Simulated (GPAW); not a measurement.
# Core-hole calculation of the P K edge in GaP (R-3m), part 2 of 4

How does the P K edge of GaP (R-3m) move when the bonds are compressed or stretched?

GPAW 26.7.0; X-ray absorption from dipole matrix elements to empty bands, plane-wave PAW LDA.

So far. Step 2 (The field without a hole): The mesh shows a gap of 0.72 eV, so the hole is first treated in a charged cell, without the excited electron.

## (4) Spectrum with FCH, P atom 3

The holes are 6.7 Å apart. In GPAW the data set carries the hole's charge, so charge=0 means a charged cell and charge=-1 a neutral one. The excited electron is left out and a uniform background balances the charge. After the field has converged, empty bands are computed with the density fixed and the dipole matrix elements are summed.

The absorber has 1 P at 2.21 Å and 3 Ga at 2.40 Å (distorted tetrahedral, site symmetry 3m).

File xas.py:

```python
import numpy as np
from ase import Atoms
from ase.parallel import parprint, paropen
from gpaw import GPAW, PW, FermiDirac, Mixer, MixerDif, setup_paths
from gpaw.test import gen
setup_paths.insert(0, '.')
gen('P', name='fch1s', xcname='LDA', corehole=(1, 0, 1), write_xml=True)
from gpaw.mpi import world
world.barrier()

atoms = Atoms('Ga6P6',
    cell=[[0, 6.73080201, 0],
     [5.82904553, 3.365401, 0],
     [-1.94301518, -1.12180033, -6.4308101]],
    scaled_positions=[[0, 0.435372, 0.306116],
     [0.33333333, 0.76870533, 0.306116],
     [0.66666667, 0.10203867, 0.306116],
     [0, 0.564628, 0.693884],
     [0.33333333, 0.89796133, 0.693884],
     [0.66666667, 0.23129467, 0.693884],
     [0, 0.057389, 0.172167],
     [0.33333333, 0.39072233, 0.172167],
     [0.66666667, 0.72405567, 0.172167],
     [0, 0.942611, 0.827833],
     [0.33333333, 0.27594433, 0.827833],
     [0.66666667, 0.60927767, 0.827833]],
    pbc=True)
atoms.calc = calc = GPAW(legacy_gpaw=True, mode=PW(430, force_complex_dtype=True), xc='LDA', setups={6: 'fch1s'},
    kpts={'size': (3, 3, 3), 'gamma': True}, occupations=FermiDirac(0.02),
    charge=0, mixer=Mixer(0.1, 5, 50), maxiter=150,
    convergence={'density': 0.0001, 'eigenstates': 1e-6}, txt='scf.txt')
energy = atoms.get_potential_energy() + calc.get_reference_energy()
ef = calc.get_fermi_level()
out = dict(energy=energy, fermi=ef, forces=atoms.get_forces().tolist())
parprint(f'all-electron energy {energy:.4f} eV, Fermi level {ef:.4f} eV')
ev = np.array([[calc.get_eigenvalues(k, s) for k in range(len(calc.get_ibz_k_points()))] for s in range(calc.get_number_of_spins())])
out['homo'], out['lumo'], out['counts'] = ev[ev < ef].max(), ev[ev > ef].min(), sorted(set((ev < ef).sum((0, 2)).tolist()))
out['filled'] = (ev[:, 0] < ef).sum(1).tolist()

from ase.units import Ha
from gpaw.xas import dipole_matrix_elements
nb = int(calc.get_number_of_electrons() / 2) + 153
top, nb = nb, nb + 8 + nb // 12
nscf = calc.fixed_density(kpts={'size': (5, 5, 4), 'gamma': True}, nbands=nb,
    convergence={'bands': top, 'eigenstates': 5e-3}, maxiter=60, txt='nscf.txt')
cell = atoms.cell.array
ops = [cell.T @ U.T @ np.linalg.inv(cell.T) for U in nscf.wfs.kd.symmetry.op_scc]
filled = [24]  # bands filled in the ground state, by spin
E = np.arange(-6, 34, 0.1)
fwhm = np.interp(E, [4, 25], [0.9, 3.5])
Y, X, zero, highest = 0, 0, 1e9, 1e9
for spin in range(nscf.get_number_of_spins()):
    wfs = nscf.wfs
    mine = wfs.bd.get_slice()  # this rank's bands
    A = dipole_matrix_elements(wfs.setups[6])
    eps = np.zeros((wfs.kd.nibzkpts, nb))
    d = np.zeros((3, A.shape[1], wfs.kd.nibzkpts, nb), complex)
    for kpt in wfs.kpt_u:
        if kpt.s == spin and 6 in kpt.P_ani:
            eps[kpt.k, mine] = kpt.eps_n * Ha
            d[:, :, kpt.k, mine] = (kpt.weight * wfs.nspins / 2) ** 0.5 * np.inner(A, kpt.P_ani[6])
    world.sum(eps)
    world.sum(d)
    T = np.einsum('amkn,bmkn->abkn', d, d.conj()).real
    T = sum(np.einsum('ai,ijkn,bj->abkn', R, T, R) for R in ops) / len(ops)
    empty = np.ones_like(eps, bool) & (np.arange(nb) >= filled[spin])
    zero, highest = min(zero, eps[empty].min()), min(highest, eps[:, top - 1].min())
    lines = [(eps, T, empty)] if spin == 0 else lines + [(eps, T, empty)]
for eps, T, empty in lines:
    f = np.einsum('aakn->akn', T).reshape(3, -1)
    x = eps.ravel() - zero
    w = np.interp(x, E, fwhm) / 2.35482
    g = np.exp(-0.5 * ((E[:, None] - x) / w) ** 2) / (w * (2 * np.pi) ** 0.5)
    Y = Y + (f * empty.ravel()) @ g.T
    X = X + (f * ~empty.ravel()) @ g.T
out.update(E=E.round(2).tolist(), xas=Y.tolist(), xes=X.tolist(), zero=zero, valid=highest - zero, nk=len(eps), nb=nb)
for i in range(0, len(E), 10):
    parprint(f'{E[i]:7.2f}', *(f'{v:10.3e}' for v in Y[:, i]))
import json
with paropen('out.json', 'w') as f:
    json.dump(out, f)
```

Started as:

```
$ OMP_NUM_THREADS=1 mpirun -n 4 gpaw python xas.py
```

Numbers of over 12 decimals in the logs are rounded to 6 here.

Log:

```text
Input parameters:
  convergence: {density: 0.0001,
                eigenstates: 1e-06}
  kpts: {gamma: True,
         size: (3, 3, 3)}
  maxiter: 150
  mixer: {backend: pulay,
          beta: 0.1,
          method: separate,
          nmaxold: 5,
          weight: 50}
  mode: {ecut: 430.0,
         force_complex_dtype: True,
         name: pw}
  occupations: {fixmagmom: False,
                name: fermi-dirac,
                width: 0.02}
  setups: {6: fch1s}

Initialize ...

[... PAW data sets ...]

Reference energy: -370326.410313  # eV

Spin-paired calculation

[... convergence settings ...]
Symmetries present (total): 1
  [... symmetry matrices ...]

27 k-points: 3 x 3 x 3 Monkhorst-Pack grid
14 k-points in the irreducible part of the Brillouin zone
       k-points in crystal coordinates                weights
   0:     0.00000000    0.00000000    0.00000000          1/27
   1:     0.00000000    0.00000000    0.33333333          2/27
   2:     0.00000000    0.33333333   -0.33333333          2/27
   3:     0.00000000    0.33333333    0.00000000          2/27
   4:     0.00000000    0.33333333    0.33333333          2/27
   5:     0.33333333   -0.33333333   -0.33333333          2/27
   6:     0.33333333   -0.33333333    0.00000000          2/27
   7:     0.33333333   -0.33333333    0.33333333          2/27
   8:     0.33333333    0.00000000   -0.33333333          2/27
   9:     0.33333333    0.00000000    0.00000000          2/27
          ...
  13:     0.33333333    0.33333333    0.33333333          2/27

Wave functions: Plane wave expansion
  Cutoff energy: 430.000 eV
  Number of coefficients (min, max): 5091, 5129
  Pulay-stress correction: 0.000000 eV/Ang^3 (de/decut=0.000000)
  Using FFTW library
  Wavefunction extrapolation:
    Improved wavefunction reuse through dual PAW basis

Occupation numbers: Fermi-Dirac:
  width: 0.0200  # eV

Eigensolver
   Davidson(niter=2)

Densities:
  Coarse grid: 35*35*35 grid
  Fine grid: 70*70*70 grid
  Total Charge: 1.000000

Density mixing:
  Method: separate
  Backend: pulay
  Linear mixing parameter: 0.1
  old densities: 5
  Width of damping distribution: 1.1
  Damping of long wavelength oscillations: 50

[... Hamiltonian set-up ...]
Number of atoms: 12
Number of atomic orbitals: 48
Number of bands in calculation: 33
Number of valence electrons: 48
Bands to converge: occupied

... initialized

Initializing position-dependent things.

Density initialized from atomic densities
Creating initial wave functions:
  33 bands from LCAO basis set

                     P

          Ga  P    Ga

       P     Ga
          Ga       Ga
               P
             Ga
         P        P

Atomic positions and initial magnetic moments

Positions:
   0 Ga     1.943015    1.121800   -1.968574    ( 0.0000,  0.0000,  0.0000)
   1 Ga     3.886030    4.487201   -1.968574    ( 0.0000,  0.0000,  0.0000)
   2 Ga     0.000000    4.487201   -1.968574    ( 0.0000,  0.0000,  0.0000)
   3 Ga     1.943015    1.121800   -4.462236    ( 0.0000,  0.0000,  0.0000)
   4 Ga     3.886030    4.487201   -4.462236    ( 0.0000,  0.0000,  0.0000)
   5 Ga     0.000000    4.487201   -4.462236    ( 0.0000,  0.0000,  0.0000)
   6 P     -0.000000    0.000000   -1.107173    ( 0.0000,  0.0000,  0.0000)
   7 P      1.943015    3.365401   -1.107173    ( 0.0000,  0.0000,  0.0000)
   8 P      3.886030    6.730802   -1.107173    ( 0.0000,  0.0000,  0.0000)
   9 P      3.886030    2.243601   -5.323637    ( 0.0000,  0.0000,  0.0000)
  10 P     -0.000000    2.243601   -5.323637    ( 0.0000,  0.0000,  0.0000)
  11 P      1.943015    5.609002   -5.323637    ( 0.0000,  0.0000,  0.0000)

Unit cell:
           periodic     x           y           z      points  spacing
  1. axis:    yes    0.000000    6.730802    0.000000    35     0.1665
  2. axis:    yes    5.829046    3.365401    0.000000    35     0.1594
  3. axis:    yes   -1.943015   -1.121800   -6.430810    35     0.1837

  Lengths:   6.730802   6.730802   6.810952
  Angles:  109.233014  99.480119  60.000000

Effective grid spacing dv^(1/3) = 0.1805

iter:   1   -80.003864
iter:   2   -78.044997   -1.39  -0.78
iter:   3   -76.334945   -1.34  -0.85
iter:   4   -76.197698   -2.28  -1.03
iter:   5   -76.155000   -2.23  -1.21
iter:   6   -76.138595   -2.61  -1.85
iter:   7   -76.114955   -3.27  -2.02
iter:   8   -76.117156c  -3.47  -2.41
iter:   9   -76.112927c  -3.82  -2.42
iter:  10   -76.112832c  -5.48  -2.92
iter:  11   -76.112767c  -5.46  -3.03
iter:  12   -76.112770c  -5.52  -3.26
iter:  13   -76.112837c  -5.18  -3.22
iter:  14   -76.112754c  -6.06c -3.29
iter:  15   -76.112740c  -6.00  -3.68
iter:  16   -76.112739c  -7.14c -4.00c

Converged after 16 iterations.

Dipole moment: (-0.819992, -0.473422, 0.053506) |e|*Ang

Energy contributions relative to reference atoms: (reference = -370326.410313)

Kinetic:        +85.007167
Potential:      -91.347837
External:        +0.000000
XC:             -69.765626
Entropy (-ST):   -0.000000
Local:           -0.006443
SIC:             +0.000000
--------------------------
Free energy:    -76.112739
Extrapolated:   -76.112739

Showing only first 2 kpts
 Kpt  Band  Eigenvalues  Occupancy
  0    22      4.44148    2.00000
  0    23      4.48026    2.00000
  0    24      5.18078    0.00000
  0    25      5.74326    0.00000

  1    22      4.31240    2.00000
  1    23      4.32796    2.00000
  1    24      5.35321    0.00000
[...]
Fermi level: 4.83092

Gap: 0.701 eV
Transition (v -> c):
  (s=0, k=0, n=23, [0.00, 0.00, 0.00]) -> (s=0, k=0, n=24, [0.00, 0.00, 0.00])
No difference between direct/indirect transitions

Forces in eV/Ang:
  0 Ga    0.43091    0.24879   -0.49927
  1 Ga   -0.39866    0.16276   -0.54602
  2 Ga   -0.05838   -0.42663   -0.54602
  3 Ga   -0.22179   -0.12805   -0.13701
  4 Ga    0.10799    0.08262   -0.10850
  5 Ga    0.12555    0.05222   -0.10850
  6 P    -0.02257   -0.01303    0.42158
  7 P     0.00534    0.03367    0.38339
  8 P     0.03183   -0.01221    0.38339
  9 P     0.04732    0.02732    0.35910
 10 P    -0.02021   -0.02046    0.19933
 11 P    -0.02782   -0.00727    0.19933
Scalar-relativistic atomic LDA calculation for P (Phosphorus, Z=15)
Core hole in 1s state (1s occupation: 1.0)
450 radial gridpoints.
|------------------------------------------------|
|------------------------------------------------|
[... the atom generator's iteration count ...]

Energy contributions:
-------------------------
Kinetic:     +261.768075
XC:           -17.966184
Potential:   -505.274962
-------------------------
Total:       -261.473071

state      eigenvalue         ekin         rmax
-----------------------------------------------
1s^1.0 :   -82.316117   109.824186        0.067
2s^2.0 :    -7.841975    17.549438        0.402
2p^6.0 :    -6.203561    17.373857        0.327
3s^2.0 :    -0.984498     2.880452        1.418
3p^3.0 :    -0.625684     2.280322        1.541
-----------------------------------------------
(units: Bohr and Hartree)

Generating PAW setup
Kinetic energy of the core from tauc = 249.749155
Cutoffs:
rc(s)=1.800
rc(p)=1.800
rc(d)=1.800
rc(vbar)=1.620
rc(comp)=1.800
rc(nct)=1.800

Kinetic energy of the core states: 249.166204
Charge: 1.0
Core electrons: 9.0
Valence electrons: 5.0
Pseudo-core charge: 0.082129
Shape function alpha=3.086
Pseudo-electron charge 5.474914
state    eigenvalue         norm
--------------------------------
3s(2) :    -0.984498     1.193424
*s    :     0.015502
3p(3) :    -0.625684     1.001979
*p    :     0.374316
*d    :     0.000000
--------------------------------

Diagonalizing with gridspacing h=0.050

state   all-electron     PAW
-------------------------------
3s:      -0.984498    -0.984928
3p:      -0.625684    -0.626173
*d:                   -0.152187
*f:                   -0.017358
-------------------------------
all-electron energy -370402.5231 eV, Fermi level 4.8309 eV
[...]
31.00  2.077e-06  2.073e-06  2.092e-06
  32.00  1.903e-06  1.897e-06  2.192e-06
  33.00  1.950e-06  1.936e-06  2.376e-06
```

The job ended after 2.1 min (4 MPI ranks of Intel Xeon 6975P-C (Granite Rapids), shared host; peak memory 0.61 GiB; 8.3 min of CPU time).

The P K spectrum, P atom 3, full core hole (charged cell) (energy from the lowest empty level; intensity scaled to a mean of 1 over the first 20 eV; polarised curves are means over the symmetry-equivalent atoms):

| E (eV) | isotropic | ε ⊥ c | ε ∥ c |
| --- | --- | --- | --- |
| -2.0 | 0.00 | 0.00 | 0.00 |
| -1.5 | 0.00 | 0.00 | 0.00 |
| -1.0 | 0.00 | 0.00 | 0.00 |
| -0.5 | 0.03 | 0.01 | 0.09 |
| 0.0 | 0.32 | 0.11 | 0.76 |
| 0.5 | 1.15 | 0.55 | 2.34 |
| 1.0 | 1.86 | 1.23 | 3.12 |
| 1.5 | 1.76 | 1.46 | 2.36 |
| 2.0 | 1.49 | 1.34 | 1.78 |
| 2.5 | 1.37 | 1.21 | 1.69 |
| 3.0 | 1.61 | 1.44 | 1.93 |
| 3.5 | 1.81 | 1.74 | 1.95 |
| 4.0 | 1.60 | 1.62 | 1.55 |
| 4.5 | 1.21 | 1.32 | 1.00 |
| 5.0 | 0.99 | 1.14 | 0.69 |
| 5.5 | 0.96 | 1.10 | 0.69 |
| 6.0 | 0.95 | 1.05 | 0.74 |
| 6.5 | 0.96 | 1.07 | 0.75 |
| 7.0 | 0.96 | 1.09 | 0.71 |
| 7.5 | 0.95 | 1.06 | 0.74 |
| 8.0 | 0.94 | 0.99 | 0.84 |
| 8.5 | 0.95 | 0.95 | 0.94 |
| 9.0 | 0.95 | 0.92 | 0.99 |
| 9.5 | 0.92 | 0.88 | 1.01 |
| 10.0 | 0.91 | 0.85 | 1.04 |
| 10.5 | 0.92 | 0.85 | 1.07 |
| 11.0 | 0.95 | 0.89 | 1.08 |
| 11.5 | 0.98 | 0.94 | 1.05 |
| 12.0 | 0.98 | 0.96 | 1.01 |
| 12.5 | 0.93 | 0.93 | 0.94 |
| 13.0 | 0.84 | 0.85 | 0.83 |
| 13.5 | 0.75 | 0.77 | 0.72 |
| 14.0 | 0.69 | 0.72 | 0.63 |
| 14.5 | 0.66 | 0.70 | 0.59 |
| 15.0 | 0.66 | 0.69 | 0.60 |
| 15.5 | 0.67 | 0.68 | 0.64 |
| 16.0 | 0.69 | 0.69 | 0.69 |
| 16.5 | 0.71 | 0.70 | 0.72 |
| 17.0 | 0.73 | 0.71 | 0.76 |
| 17.5 | 0.74 | 0.72 | 0.80 |
| 18.0 | 0.76 | 0.73 | 0.84 |
| 18.5 | 0.78 | 0.73 | 0.87 |
| 19.0 | 0.79 | 0.73 | 0.89 |
| 19.5 | 0.78 | 0.72 | 0.89 |
| 20.0 | 0.76 | 0.71 | 0.87 |
| 20.5 | 0.73 | 0.68 | 0.83 |
| 21.0 | 0.70 | 0.66 | 0.79 |
| 21.5 | 0.68 | 0.64 | 0.76 |
| 22.0 | 0.68 | 0.64 | 0.76 |
| 22.5 | 0.70 | 0.66 | 0.77 |
| 23.0 | 0.72 | 0.69 | 0.79 |
| 23.5 | 0.76 | 0.73 | 0.82 |
| 24.0 | 0.79 | 0.76 | 0.84 |
| 24.5 | 0.80 | 0.78 | 0.85 |
| 25.0 | 0.81 | 0.78 | 0.85 |
| 25.5 | 0.80 | 0.77 | 0.84 |
| 26.0 | 0.78 | 0.76 | 0.82 |
| 26.5 | 0.76 | 0.74 | 0.80 |
| 27.0 | 0.73 | 0.72 | 0.76 |
| 27.5 | 0.71 | 0.70 | 0.72 |
| 28.0 | 0.68 | 0.68 | 0.68 |
| 28.5 | 0.66 | 0.66 | 0.64 |
| 29.0 | 0.63 | 0.64 | 0.60 |

Main maxima below 24 eV (height): 1.2 eV (1.90), 3.5 eV (1.81), 11.8 eV (0.98) and 19.0 eV (0.79). A K edge sees empty p states on the absorber.

The hole costs E(hole) − E(ground) = 2141.99 eV, and the lowest empty level of the hole cell on the spectrum's mesh lies at 5.18 eV, which puts the zero at 2147.17 eV. One term is added: -15.84 eV, since the hole is spin-paired here and a spin-polarised one costs that much less in the free atom (computed apart). The photon energy is then 2131.33 eV. The functional and the charged cell's background leave an error in such absolute values: in the free atom LDA prices this hole 8.5 eV below PBE (computed apart), and PBE is itself good to a few eV.

## (5) Supercell without a hole, the energy reference

The cell changes for the next run, so it gets a reference energy of its own.

The cell differs from the one that the last finished run ended in (a 6.731 → 6.593 Å, b 6.731 → 6.593 Å, c 6.811 → 6.672 Å).

File scf.py:

```python
import numpy as np
from ase import Atoms
from ase.parallel import parprint, paropen
from gpaw import GPAW, PW, FermiDirac, Mixer, MixerDif, setup_paths
from gpaw.test import gen
setup_paths.insert(0, '.')
gen('P', name='nch1s', xcname='LDA', corehole=(1, 0, 0), write_xml=True)
from gpaw.mpi import world
world.barrier()

atoms = Atoms('Ga6P6',
    cell=[[0, 6.59340015, 0],
     [5.71005202, 3.29670007, 0],
     [-1.90335067, -1.09890002, -6.29953224]],
    scaled_positions=[[0, 0.435372, 0.306116],
     [0.33333333, 0.76870533, 0.306116],
     [0.66666667, 0.10203867, 0.306116],
     [0, 0.564628, 0.693884],
     [0.33333333, 0.89796133, 0.693884],
     [0.66666667, 0.23129467, 0.693884],
     [0, 0.057389, 0.172167],
     [0.33333333, 0.39072233, 0.172167],
     [0.66666667, 0.72405567, 0.172167],
     [0, 0.942611, 0.827833],
     [0.33333333, 0.27594433, 0.827833],
     [0.66666667, 0.60927767, 0.827833]],
    pbc=True)
atoms.calc = calc = GPAW(legacy_gpaw=True, mode=PW(430, force_complex_dtype=True), xc='LDA', setups={6: 'nch1s'},
    kpts={'size': (3, 3, 3), 'gamma': True}, occupations=FermiDirac(0.02),
    charge=0, mixer=Mixer(0.1, 5, 50), maxiter=150,
    convergence={'density': 0.0001, 'eigenstates': 1e-6}, txt='scf.txt')
energy = atoms.get_potential_energy() + calc.get_reference_energy()
ef = calc.get_fermi_level()
out = dict(energy=energy, fermi=ef, forces=atoms.get_forces().tolist())
parprint(f'all-electron energy {energy:.4f} eV, Fermi level {ef:.4f} eV')
ev = np.array([[calc.get_eigenvalues(k, s) for k in range(len(calc.get_ibz_k_points()))] for s in range(calc.get_number_of_spins())])
out['homo'], out['lumo'], out['counts'] = ev[ev < ef].max(), ev[ev > ef].min(), sorted(set((ev < ef).sum((0, 2)).tolist()))
out['filled'] = (ev[:, 0] < ef).sum(1).tolist()
import json
with paropen('out.json', 'w') as f:
    json.dump(out, f)
```

Started as:

```
$ OMP_NUM_THREADS=1 mpirun -n 4 gpaw python scf.py
```

Log:

```text
Input parameters:
  convergence: {density: 0.0001,
                eigenstates: 1e-06}
  kpts: {gamma: True,
         size: (3, 3, 3)}
  maxiter: 150
  mixer: {backend: pulay,
          beta: 0.1,
          method: separate,
          nmaxold: 5,
          weight: 50}
  mode: {ecut: 430.0,
         force_complex_dtype: True,
         name: pw}
  occupations: {fixmagmom: False,
                name: fermi-dirac,
[...]
3s(2) :    -0.515028     1.126397
*s    :     0.484972
3p(3) :    -0.205646     1.006802
*p    :     0.794354
*d    :     0.000000
--------------------------------

Diagonalizing with gridspacing h=0.050

state   all-electron     PAW
-------------------------------
3s:      -0.515028    -0.515337
3p:      -0.205646    -0.205904
*d:                    0.038554
*f:                    0.072541
-------------------------------
all-electron energy -372544.6159 eV, Fermi level 5.8065 eV
[key lines of the parts left out:]
Converged after 16 iterations.
Dipole moment: (0.000000, 0.000000, -0.000000) |e|*Ang
Free energy:    -60.644411
Fermi level: 5.80648
```

Elapsed: 9.7 s, on 4 MPI ranks; peak memory 0.25 GiB; 38 s of CPU time.

Reference energy: -372544.616 eV with the cores included.

## (6) Spectrum with FCH, P atom 3

Shorter bonds are expected to push antibonding states and scattering resonances up, and longer ones down; the cell is scaled to test that.

Changed against the first core-hole run: volume scale from 1 to 0.94.

Changes to xas.py since step 4:

```diff
@@ -11,5 +11,5 @@
 atoms = Atoms('Ga6P6',
-    cell=[[0, 6.73080201, 0],
-     [5.82904553, 3.365401, 0],
-     [-1.94301518, -1.12180033, -6.4308101]],
+    cell=[[0, 6.59340015, 0],
+     [5.71005202, 3.29670007, 0],
+     [-1.90335067, -1.09890002, -6.29953224]],
     scaled_positions=[[0, 0.435372, 0.306116],
@@ -41,3 +41,3 @@
 from gpaw.xas import dipole_matrix_elements
-nb = int(calc.get_number_of_electrons() / 2) + 153
+nb = int(calc.get_number_of_electrons() / 2) + 144
 top, nb = nb, nb + 8 + nb // 12
```

Started as:

```
$ OMP_NUM_THREADS=1 mpirun -n 4 gpaw python xas.py
```

Log:

```text
Input parameters:
  convergence: {density: 0.0001,
                eigenstates: 1e-06}
  kpts: {gamma: True,
         size: (3, 3, 3)}
  maxiter: 150
  mixer: {backend: pulay,
          beta: 0.1,
          method: separate,
          nmaxold: 5,
          weight: 50}
  mode: {ecut: 430.0,
         force_complex_dtype: True,
         name: pw}
  occupations: {fixmagmom: False,
                name: fermi-dirac,
[...]
*p    :     0.374316
*d    :     0.000000
--------------------------------

Diagonalizing with gridspacing h=0.050

state   all-electron     PAW
-------------------------------
3s:      -0.984498    -0.984928
3p:      -0.625684    -0.626173
*d:                   -0.152187
*f:                   -0.017358
-------------------------------
all-electron energy -370403.2205 eV, Fermi level 5.5678 eV
[...]
32.00  2.036e-06  2.036e-06  2.016e-06
  33.00  1.695e-06  1.699e-06  1.968e-06
[key lines of the parts left out:]
Converged after 16 iterations.
Dipole moment: (-0.808899, -0.467018, 0.087319) |e|*Ang
Free energy:    -76.810236
Fermi level: 5.56780
```

Run time: 86 s. Hardware: 4 MPI ranks; peak memory 0.57 GiB; 5.7 min of CPU time.

| E (eV) | first run | this run |
| --- | --- | --- |
| -2.0 | 0.00 | 0.00 |
| -1.0 | 0.00 | 0.00 |
| 0.0 | 0.32 | 0.29 |
| 1.0 | 1.86 | 1.73 |
| 2.0 | 1.49 | 1.44 |
| 3.0 | 1.61 | 1.60 |
| 4.0 | 1.60 | 1.54 |
| 5.0 | 0.99 | 1.03 |
| 6.0 | 0.95 | 0.96 |
| 7.0 | 0.96 | 0.97 |
| 8.0 | 0.94 | 0.95 |
| 9.0 | 0.95 | 0.95 |
| 10.0 | 0.91 | 0.93 |
| 11.0 | 0.95 | 0.95 |
| 12.0 | 0.98 | 1.00 |
| 13.0 | 0.84 | 0.94 |
| 14.0 | 0.69 | 0.78 |
| 15.0 | 0.66 | 0.69 |
| 16.0 | 0.69 | 0.69 |
| 17.0 | 0.73 | 0.71 |
| 18.0 | 0.76 | 0.74 |
| 19.0 | 0.79 | 0.77 |
| 20.0 | 0.76 | 0.77 |
| 21.0 | 0.70 | 0.73 |
| 22.0 | 0.68 | 0.67 |
| 23.0 | 0.72 | 0.67 |
| 24.0 | 0.79 | 0.73 |
| 25.0 | 0.81 | 0.80 |
| 26.0 | 0.78 | 0.81 |
| 27.0 | 0.73 | 0.78 |
| 28.0 | 0.68 | 0.73 |

Against the first run the r.m.s. difference is 5 %. The highest intensity below 16 eV goes from 1.2 eV (1.90) to 1.2 eV (1.80).

The photon energy of the zero moves by +0.11 eV.

[end of part 2 of 4]

[Banner, clock and machine lines of the logs are left out without a mark of their own.]

[Logs are printed without paths, hosts, clocks, repeated set-up lines and the standing remarks that a program may print on its own settings, such as how far it seeks lower states.]

[Hosts, paths, dates, database ids (printed as entryN), source tags and the programs' standing remarks are cut or masked in the printed files.]

[Lists of maxima count a maximum above −3 eV only where it reaches 4 % of the highest in the window and stands out from its surroundings by 2 % of it (1.5 % where it reaches 55 %); shoulders and weaker maxima are passed over, and of the rest the first, up to two pre-edge ones and the few strongest are named.]
